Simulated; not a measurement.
Suppose Pt2W takes space group P6/mmm (No. 191), with Pt on 2e; W on 1b.

Theory: DFT PBE, scalar-relativistic, plane waves, PAW. Cutoff 420 eV, Γ-centred mesh, Gaussian smearing, no spin polarisation.

Energies over the elements count from the elements' standard structures at the same level, with no fitted energy shifts.

Question: Give the relaxed lattice parameters and positions.

Answer:

Space group P6/mmm (No. 191). a = 2.741 Å, b = 2.741 Å, c = 8.086 Å, α = 90.00°, β = 90.00°, γ = 120.00°
| atom | site | symmetry | x | y | z |
| --- | --- | --- | --- | --- | --- |
| Pt | 2e | 6mm | 0.0000 | 0.0000 | 0.8116 |
| W | 1b | 6/mmm | 0.0000 | 0.0000 | 0.5000 |

Around Pt lie 1 W at 2.52 Å, 6 Pt at 2.74 Å and 1 Pt at 3.05 Å; around W lie 2 Pt at 2.52 Å and 6 W at 2.74 Å. Another local minimum with the same sites may exist.

Question: And its energy and gap?

Answer: The formation energy is +0.31 eV/atom and the gap on the 18×18×6 mesh of the 3-atom cell is 0 eV (a metal). The separate elements lie lower, so it is unstable against them.

The last run used Gaussian smearing of 0.10 eV. These runs have no spin–orbit coupling, which can matter for Pt and W. Symmetry constrained the relaxation, so the result can be a saddle point.

Wall times with 3 atoms in the input, where recorded: PBE single point, 0.69 s; PBE cell relaxation (2 runs), 12 to 16 s each. They ran on one thread of AMD EPYC 9R45 (Zen 5). Launch command: `dft run input.yaml --threads 1 --pin off --max-ram 2560MiB --backend cpu --events-out ev --progress --plain --runs-dir out`. This isn't a like-for-like benchmark. The hosts were shared, and the program was a development build.
